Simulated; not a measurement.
Method: DFT PBE, scalar-relativistic, plane waves, PAW. All cells share a 420 eV cutoff and Γ-centred k meshes spaced at most about 0.3 Å⁻¹ (about 0.25 or finer for metals, 2π included). No spin polarisation.

Temperature and zero-point effects are left out.

Two relaxed structures of TaGe3W4:

A. Space group I4/mcm (No. 140), tetragonal, a = 9.878 Å, c = 5.164 Å. Ta is surrounded by 2 Ta at 2.58 Å, 4 Ge at 2.75 Å and 8 W at 3.04 Å; Ge on a site of symmetry 422 is surrounded by 2 Ge at 2.58 Å and 8 W at 2.70 Å; Ge on a site of symmetry m2m has 4 W at 2.58–2.60 Å, 2 Ta at 2.75 Å, 4 W at 2.94 Å and 2 Ge at 3.34 Å; W is surrounded by 4 Ge at 2.58–2.70 Å, 3 W at 2.82–2.92 Å, 2 Ge at 2.94 Å and 2 Ta at 3.04 Å.

B. Space group P-6c2 (No. 188), hexagonal, a = 7.480 Å, c = 5.226 Å. Ta has 2 Ta at 2.61 Å, 6 Ge at 2.66 Å and 6 W at 3.24 Å; around Ge lie 4 W at 2.57–2.62 Å, 2 Ta at 2.66 Å, 3 W at 2.84–2.91 Å and 2 Ge at 3.04 Å; around W on a site of symmetry m lie 2 Ge at 2.57–2.59 Å, 3 Ge at 2.84–2.91 Å, 2 W at 2.90 Å, 6 W at 3.08–3.28 Å and 2 Ta at 3.24 Å; around W on a site of symmetry 32 lie 2 W at 2.61 Å, 6 Ge at 2.62 Å and 6 W at 3.28 Å.

Problem. Which is lower in energy, and by how much?

Solution. A is lower, by 101 meV/atom. A has space group I4/mcm (No. 140), 15.7 Å³/atom and no gap on its mesh; B has space group P-6c2 (No. 188), 15.8 Å³/atom and no gap. Counting Ge atoms around Ta and W (those within 1.25 times the shortest such distance or 1.15 times the sum of covalent radii, 1.27 where that leaves under three; a plus sign parts nearer from farther groups; a slash parts the counts of unlike sites), A has Ta 4, W 6 and B has Ta 6, W 2+3/6. A holds Ge–Ge chains (shortest 2.58 Å); in B the shortest Ge–Ge distance is 3.04 Å. Even the lower one lies +0.11 eV/atom against the reference forms of the elements (uncorrected), so neither is stable at this level. Both come from invented guesses.

These runs have no spin–orbit coupling, which can matter for Ta and W. Cells relaxed within their symmetry can be saddle points.
